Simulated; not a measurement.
Theory: DFT PBE, scalar-relativistic, plane waves, PAW. All cells share a 420 eV cutoff and Γ-centred k meshes spaced at most about 0.3 Å⁻¹ (about 0.25 or finer for metals, 2π included). No spin polarisation.

These are static total energies at zero pressure.

Question: Order these relaxed structures of MgTeSe3 by energy, lowest first, with the energy over the lowest of them.
A.

```cif
data_structure
_symmetry_space_group_name_H-M 'P4mm'
_symmetry_Int_Tables_number 99
_cell_length_a 5.3415
_cell_length_b 5.3415
_cell_length_c 6.3320
_cell_angle_alpha 90.000
_cell_angle_beta 90.000
_cell_angle_gamma 90.000
_cell_volume 180.66
loop_
_atom_site_label
_atom_site_type_symbol
_atom_site_symmetry_multiplicity
_atom_site_Wyckoff_symbol
_atom_site_fract_x
_atom_site_fract_y
_atom_site_fract_z
_atom_site_occupancy
Mg1 Mg 1 b 0.50000 0.50000 0.30962 1
Te1 Te 1 a 0.00000 0.00000 0.51709 1
Se1 Se 2 c 0.50000 0.00000 0.35679 1
Se2 Se 1 a 0.00000 0.00000 0.89768 1
```

B.

```cif
data_structure
_symmetry_space_group_name_H-M 'Pm-3m'
_symmetry_Int_Tables_number 221
_cell_length_a 5.0234
_cell_length_b 5.0234
_cell_length_c 5.0234
_cell_angle_alpha 90.000
_cell_angle_beta 90.000
_cell_angle_gamma 90.000
_cell_volume 126.76
loop_
_atom_site_label
_atom_site_type_symbol
_atom_site_symmetry_multiplicity
_atom_site_Wyckoff_symbol
_atom_site_fract_x
_atom_site_fract_y
_atom_site_fract_z
_atom_site_occupancy
Mg1 Mg 1 b 0.50000 0.50000 0.50000 1
Te1 Te 1 a 0.00000 0.00000 0.00000 1
Se1 Se 3 c 0.00000 0.50000 0.50000 1
```

Answer: A (0 meV/atom), B (397 meV/atom). Forms: A P4mm; B cubic perovskite type, Pm-3m. Counting Se atoms around Mg and Te (those within 1.25 times the shortest such distance or 1.15 times the sum of covalent radii, 1.27 where that leaves under three; a plus sign parts nearer from farther groups; the shortest distance is added where it exceeds 1.18 times the sum of covalent radii): A has Mg 4, Te 1+4; B has Mg 6, Te 12 from 3.6 Å. Both come from invented guesses.

Weakly bound directions are ill-defined at this level, which has no dispersion term (P4mm), and this can change margins and order among such cells. Spin–orbit coupling, which can matter for Te, is left out. Cells relaxed within their symmetry can be saddle points. Some candidate types were left out of the draw beforehand, so a known form may be missing.
